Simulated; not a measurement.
Method: DFT PBE, scalar-relativistic, plane waves, PAW. Cutoff 420 eV, Γ-centred meshes of about 0.25 Å⁻¹ or finer for metals and 0.3 Å⁻¹ for insulators (2π included), Gaussian smearing. No spin polarisation.

A search over trial structures of Zn₂S gave this relaxed cell.

```
Zn S
1.0
     3.66548    0.00000    0.00000
     0.00000    3.66548    0.00000
     0.00000    0.00000   12.79099
Zn S
6 3
Direct
  0.50000 0.00000 0.88791
  0.00000 0.50000 0.11209
  0.50000 0.00000 0.54502
  0.00000 0.50000 0.45498
  0.50000 0.00000 0.34323
  0.00000 0.50000 0.65677
  0.00000 0.00000 0.00000
  0.50000 0.50000 0.22490
  0.50000 0.50000 0.77510
```

Wave vectors count in units of this cell's reciprocal vectors.

Problem. Is it a true minimum?

Solution. No. The phonons at Γ go imaginary, to 50i cm⁻¹ at q = (0.00, 0.00, 0.00). (Phonon run: 8×8×4 k mesh, Gaussian smearing of 0.10 eV.) With atoms moved at random and symmetry off, it falls by 30 meV/atom into C2 (No. 5). Conventional cell: a = 5.320 Å, b = 5.261 Å, c = 12.846 Å, β = 96.8°. Zn on its first site has 4 S at 2.34–2.35 Å; around Zn on its second site lie 6 Zn at 2.57–2.69 Å and 1 Zn at 2.85 Å; Zn on its third site is surrounded by 2 S at 2.37–2.38 Å and 3 Zn at 2.67–2.69 Å; S on a site of symmetry 2 is surrounded by 4 Zn at 2.34 Å; 1 more site not described.

```
CELL_PARAMETERS angstrom
2.65994 -2.63029 0.00000
2.65994 2.63029 0.00000
-1.52773 0.00000 12.75526
ATOMIC_POSITIONS crystal
Zn 0.01663 0.42042 0.89009
Zn 0.57958 0.98337 0.10991
Zn 0.87322 0.66502 0.52028
Zn 0.33498 0.12678 0.47972
Zn 0.14730 0.58779 0.33477
Zn 0.41221 0.85270 0.66523
S 0.04803 0.95197 0.00000
S 0.61311 0.51571 0.22065
S 0.48429 0.38689 0.77935
```

Phonons of metals hang on the k mesh and the smearing.

Wall times, where recorded: PBE cell relaxation (2 runs, 9 atoms), 2.6 to 4.5 min each on 1 to 4 threads; PBE phonon run, 9.1 min on 3 threads. They ran on Arm Neoverse V2. Launch command of the longest: `dft run input.yaml --threads 3 --pin off --max-ram 7680MiB --backend cpu --events-out ev --progress --plain --runs-dir out`. This isn't a like-for-like benchmark. The hosts were shared, and the program was a development build.
